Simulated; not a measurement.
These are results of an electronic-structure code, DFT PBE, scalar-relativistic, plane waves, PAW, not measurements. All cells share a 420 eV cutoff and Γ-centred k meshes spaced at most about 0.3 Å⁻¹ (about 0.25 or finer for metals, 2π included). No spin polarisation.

All energies are static (0 K, no zero-point motion).

Question: Which of these relaxed structures of Tl3O is the lowest in energy?
A.

```xyz
4
Lattice="1.7364 -3.1441 0.0000 1.7364 3.1441 0.0000 0.0000 0.0000 9.7549" Properties=species:S:1:pos:R:3 pbc="T T T"
Tl    0.0000    0.0000    8.0785
Tl    0.0000    0.0000    1.6764
Tl    1.7364    0.0000    4.8775
O     1.7364    0.0000    0.0000
```

B.

```xyz
4
Lattice="6.2719 0.0000 0.0000 -3.1360 5.4317 0.0000 0.0000 0.0000 3.5565" Properties=species:S:1:pos:R:3 pbc="T T T"
Tl    2.0101    3.4816    0.0000
Tl    2.2517    0.0000    0.0000
Tl   -1.1259    1.9501    0.0000
O     0.0000    0.0000    0.0000
```

C.

```xyz
4
Lattice="3.0791 -1.7839 0.0000 3.0791 1.7839 0.0000 -1.6496 0.0000 9.8285" Properties=species:S:1:pos:R:3 pbc="T T T"
Tl    1.2232    0.0000    6.4440
Tl    3.2854    0.0000    3.3846
Tl    3.0791    0.0000    0.0000
O    -0.8248    0.0000    4.9143
```

Answer: C. The next of these, A, lies 89 meV/atom higher. Forms: C C2/m; A Cmmm; B P-62m. Counting Tl atoms around O (those within 1.25 times the shortest such distance or 1.15 times the sum of covalent radii; the shortest distance is added where it is long for a bond): C has O 6 from 2.6 Å; A has O 4; B has O 3. Origin: A and B, invented; C, invented, then shaken at random and relaxed again.

The k mesh leaves some 4 meV/atom of noise in the energy of each metallic cell. These runs have no spin–orbit coupling, which can matter for Tl. In C2/m, Cmmm, P-62m an odd number of electrons in the primitive cell allows no gap without spin; a larger cell or a magnetic state could open one. Cells relaxed within their symmetry can be saddle points. Some candidate types were left out of the draw beforehand, so a known form may be missing.
